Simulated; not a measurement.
Level of theory: DFT PBE, scalar-relativistic, plane waves, PAW. Settings: cutoff 420 eV, Γ-centred meshes spaced at most about 0.3 Å⁻¹, and about 0.25 Å⁻¹ or finer for metals (2π included), Gaussian smearing. No spin polarisation.

Temperature and zero-point effects are left out.

Compare these two cells of Al4GeRu, each relaxed at this level.

A.

```yaml
crystal:
  lattice:
    - [4.58823, 0.00000, 0.00000]
    - [-2.29411, 3.97352, 0.00000]
    - [0.00000, 0.00000, 5.23260]
  atoms:
    - { symbol: Al, position: [0.33333, 0.66667, 0.25387] }
    - { symbol: Al, position: [0.33333, 0.66667, 0.74613] }
    - { symbol: Al, position: [0.66667, 0.33333, 0.74613] }
    - { symbol: Al, position: [0.66667, 0.33333, 0.25387] }
    - { symbol: Ge, position: [0.00000, 0.00000, 0.00000] }
    - { symbol: Ru, position: [0.00000, 0.00000, 0.50000] }
```

B.

```yaml
crystal:
  lattice:
    - [0.00000, 3.63325, 3.63325]
    - [3.63325, 0.00000, 3.63325]
    - [3.63325, 3.63325, 0.00000]
  atoms:
    - { symbol: Al, position: [0.37559, 0.37559, 0.37559] }
    - { symbol: Al, position: [0.87323, 0.37559, 0.37559] }
    - { symbol: Al, position: [0.37559, 0.37559, 0.87323] }
    - { symbol: Al, position: [0.37559, 0.87323, 0.37559] }
    - { symbol: Ge, position: [0.00000, 0.00000, 0.00000] }
    - { symbol: Ru, position: [0.75000, 0.75000, 0.75000] }
```

Question: Which form is favoured at zero pressure, and by what margin per atom?

Answer: A is lower, by 77 meV/atom. A has space group P6/mmm (No. 191), 15.9 Å³/atom and no gap on its mesh; B has space group F-43m (No. 216), 16.0 Å³/atom and no gap. Counting Al or Ru atoms around Ge (for each partner element, those within 1.25 times its shortest distance or 1.15 times the sum of covalent radii, where it is the nearest in units of that sum or under 1.3; a plus sign parts groups by distance over the sum of covalent radii; the shortest distance is added where it exceeds 1.18 times the sum of covalent radii), A has Ge 2+12 and B has Ge 16 from 3.0 Å. Even the lower one lies +0.10 eV/atom against the reference forms of the elements (uncorrected), so neither is stable at this level. In A, around Al lie 5 Al at 2.58–2.66 Å, 3 Ru at 2.95 Å and 3 Ge at 2.96 Å; around Ge lie 2 Ru at 2.62 Å and 12 Al at 2.96 Å; Ru is surrounded by 2 Ge at 2.62 Å and 12 Al at 2.95 Å. In B, around Al lie 6 Al at 2.56–2.58 Å, 3 Ru at 3.01 Å and 3 Ge at 3.01 Å; around Ge lie 12 Al at 3.01 Å and 4 Ru at 3.15 Å; around Ru lie 12 Al at 3.01 Å and 4 Ge at 3.15 Å. Both come from invented guesses. Shaken at random and relaxed again, A falls into a cell with space group P1 (No. 1), 0.30 eV/atom lower and the lowest form computed, so it is a saddle point or a shallow minimum.

Cells without such a test can be saddle points. Some structure types and database cells were kept out of the candidates from the start, so a known form may be missing.
